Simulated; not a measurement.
## Trial structures of Ti2Hg: starts and ends

These are results of an electronic-structure code, DFT PBE, scalar-relativistic, plane waves, PAW, not measurements. All cells share a 420 eV cutoff and Γ-centred k meshes spaced at most about 0.3 Å⁻¹ (about 0.25 or finer for metals, 2π included). Collinear spin in cells that started with moments and kept them past the coarse steps, no spin elsewhere.

Each guess was relaxed in cell and atoms at zero pressure, within the symmetry of its start. All energies are static (0 K, no zero-point motion). Coordination counts all near atoms (those within 1.25 times the shortest distance at each site; a plus sign parts nearer from farther groups; a slash parts the counts of unlike sites).

```tsv
guess	made from	start group	V start (Å³/atom)	end group	V end (Å³/atom)	coordination at the end	gap on mesh (eV)	largest moment (μB)	E over the lowest end (meV/atom)
1	Si2Ir type	Fm-3m	19.1	Fm-3m (fluorite)	21.9	Ti 4+6, Hg 8	0	0.8	133
2	random cell	F-43m	21.2	F-43m	38.7	Ti 4, Hg 4/16	0	0.9	1135
3	FeSi2 type	P4/mmm	16.4	P4/mmm	19.6	Ti 1+8, Hg 12	0	0.9	0
4	Cu2Se type	F-43m	17.1	?	?	?	?	?	?
5	random cell	P-6m2	20.4	P-6m2	26.9	Ti 2/2+3, Hg 3	0	-	881
```

Guess 4 as it starts:

```cif
data_structure
_symmetry_space_group_name_H-M 'P 1'
_symmetry_Int_Tables_number 1
_cell_length_a 4.1740
_cell_length_b 4.1740
_cell_length_c 4.1740
_cell_angle_alpha 60.000
_cell_angle_beta 60.000
_cell_angle_gamma 60.000
_cell_volume 51.42
loop_
_atom_site_label
_atom_site_type_symbol
_atom_site_fract_x
_atom_site_fract_y
_atom_site_fract_z
_atom_site_occupancy
Ti1 Ti 0.75000 0.75000 0.75000 1
Ti2 Ti 0.50000 0.50000 0.50000 1
Hg1 Hg 0.00000 0.00000 0.00000 1
```

**Question.** Predict the end of this guess and its energy over the lowest end.

**Answer.** It ends in space group F-43m (No. 216), with a = 6.402 Å, 21.9 Å³/atom and no gap, with moments up to 1.3 μB. It lies 262 meV/atom over the lowest end, above guess 1 and below guess 5. Counting all near atoms, this end has Ti 8/4+6, Hg 4+6 and the lowest (guess 3) has Ti 1+8, Hg 12.

```yaml
crystal:
  lattice:
    - [0.00000, 3.20110, 3.20110]
    - [3.20110, 0.00000, 3.20110]
    - [3.20110, 3.20110, 0.00000]
  atoms:
    - { symbol: Ti, position: [0.75000, 0.75000, 0.75000] }
    - { symbol: Ti, position: [0.50000, 0.50000, 0.50000] }
    - { symbol: Hg, position: [0.00000, 0.00000, 0.00000] }
```

Energies over the elements count from the elements' standard structures at the same level, with no fitted energy shifts. The references include crystalline Hg.

**Question.** Is the lowest end bound against the elements?

**Answer.** No: its formation energy is +0.33 eV/atom. The separate elements lie lower, so it is unstable against them.

These runs have no spin–orbit coupling, which can matter for Hg. The magnetic state reached may not be the lowest. Cells relaxed within their symmetry can be saddle points. A lower structure may well exist outside this small set. Some candidate types were left out of the draw beforehand, so a known form may be missing.

Time and hardware: 5 of the runs behind this (PBE cell relaxation; inputs of 3 to 6 atoms) took 48 s to 3.5 min of wall time each (median 1.9 min), on one thread of Intel Xeon 6975P-C (Granite Rapids). Launch command: `dft run input.yaml --threads 1 --pin off --max-ram 2560MiB --backend cpu --events-out ev --progress --plain --runs-dir out`. The hosts were shared, and the program was a development build.
